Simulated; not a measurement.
All numbers below come from DFT PBE, scalar-relativistic, plane waves, PAW. All cells share a 420 eV cutoff and Γ-centred k meshes spaced at most about 0.3 Å⁻¹ (about 0.25 or finer for metals, 2π included). No spin polarisation.

These are static total energies at zero pressure.

Question: Order these relaxed structures of Rb3S by energy, lowest first, with the energy over the lowest of them.
A.

```
CELL_PARAMETERS angstrom
0.00000 4.46946 4.46946
4.46946 0.00000 4.46946
4.46946 4.46946 0.00000
ATOMIC_POSITIONS crystal
Rb 0.50000 0.50000 0.50000
Rb 0.25000 0.25000 0.25000
Rb 0.75000 0.75000 0.75000
S 0.00000 0.00000 0.00000
```

B.

```
CELL_PARAMETERS angstrom
5.44087 0.00000 0.00000
0.00000 5.44087 0.00000
0.00000 0.00000 5.44087
ATOMIC_POSITIONS crystal
Rb 0.00000 0.50000 0.50000
Rb 0.50000 0.00000 0.50000
Rb 0.50000 0.50000 0.00000
S 0.00000 0.00000 0.00000
```

C.

```
CELL_PARAMETERS angstrom
-2.73618 2.73618 5.63261
2.73618 -2.73618 5.63261
2.73618 2.73618 -5.63261
ATOMIC_POSITIONS crystal
Rb 0.75000 0.25000 0.50000
Rb 0.25000 0.75000 0.50000
Rb 0.50000 0.50000 0.00000
S 0.00000 0.00000 0.00000
```

Answer: B (0 meV/atom), C (82 meV/atom), A (117 meV/atom). Forms: B Pm-3m; C I4/mmm; A BiF3 (D0_3) type, Fm-3m. Counting Rb atoms around S (those within 1.25 times the shortest such distance or 1.15 times the sum of covalent radii; a plus sign parts nearer from farther groups; the shortest distance is added where it is long for a bond): B has S 12 from 3.8 Å; C has S 12 from 3.9 Å; A has S 8+6 from 3.9 Å. All come from invented guesses.

In Pm-3m, I4/mmm, Fm-3m an odd number of electrons in the primitive cell allows no gap without spin; a larger cell or a magnetic state could open one. A magnetic state wasn't ruled out in cells without spin, among them Pm-3m, I4/mmm, Fm-3m. Cells relaxed within their symmetry can be saddle points. Some types were kept out of the candidates beforehand, so the set may lack a known form.
